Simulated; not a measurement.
Theory: DFT PBE, scalar-relativistic, plane waves, PAW. All cells share a 420 eV cutoff and Γ-centred k meshes spaced about 0.3 Å⁻¹ or finer (0.25 for metals, 2π included). These runs have no spin polarisation.

All energies are static (0 K, no zero-point motion).

Two relaxed structures of Tl3ReTe4:

A. Space group P-43m (No. 215), cubic, a = 7.098 Å. Tl has 4 Te at 3.29 Å; Re is surrounded by 4 Te at 2.54 Å; Te has 1 Re at 2.54 Å and 3 Tl at 3.29 Å.

B. Space group Pmm2 (No. 25), orthorhombic, a = 3.380 Å, b = 9.004 Å, c = 8.620 Å. Around Tl on its first site lie 6 Te at 3.34–3.43 Å and 2 Tl at 3.38 Å; around Tl on its second site lie 6 Te at 3.37–3.52 Å, 2 Tl at 3.38 Å and 2 Tl at 3.79 Å; Tl on its third site has 2 Te at 3.32 Å, 2 Tl at 3.38 Å and 2 Tl at 3.79 Å; Re has 6 Te at 2.69–2.80 Å and 2 Re at 3.38 Å; Te on its first site is surrounded by 2 Re at 2.69 Å, 2 Tl at 3.34–3.37 Å and 3 Te at 3.38–3.41 Å; 1 more site not described.

**Question.** Which is lower in energy, and by how much?

**Answer.** B is lower, by 56 meV/atom. A has space group P-43m (No. 215), 44.7 Å³/atom and no gap on its mesh; B has space group Pmm2 (No. 25), 32.8 Å³/atom and no gap. Counting Te atoms around Re and Tl (those within 1.25 times the shortest such distance or 1.15 times the sum of covalent radii; the shortest distance is added where it is long for a bond; a slash parts the counts of unlike sites), A has Tl 4, Re 4 and B has Tl 2/6 from 3.3 Å/6 from 3.4 Å, Re 6. The denser one is the lower, and pressure would at first widen the difference. Even the lower one lies +0.03 eV/atom against the reference forms of the elements (uncorrected), so neither is stable at this level. Both come from trial cells of a structure search, whose lowest cell (I-43m, 36.1 Å³/atom) lies 41 meV/atom below the lower of the two.

Spin–orbit coupling, which can matter for Re, Te and Tl, is left out. Trial moments fell under 0.15 μB along the way in P-43m and Pmm2; another start might hold them. Cells relaxed within their symmetry can be saddle points. Some candidate types were left out of the draw beforehand, so a known form may be missing.

Wall-clock times with 8 atoms in the input, where recorded: PBE single point (2 runs), 96 to 97 s each; PBE cell relaxation (3 runs), 3.4 to 14 min each. They ran on one thread of Arm Neoverse V1. Launch command: `dft run input.yaml --threads 1 --pin off --max-ram 2560MiB --backend cpu --events-out ev --progress --plain --runs-dir out`. Each time covers all that its run computed. The hosts were shared, so the times are rough. The program was a development build.
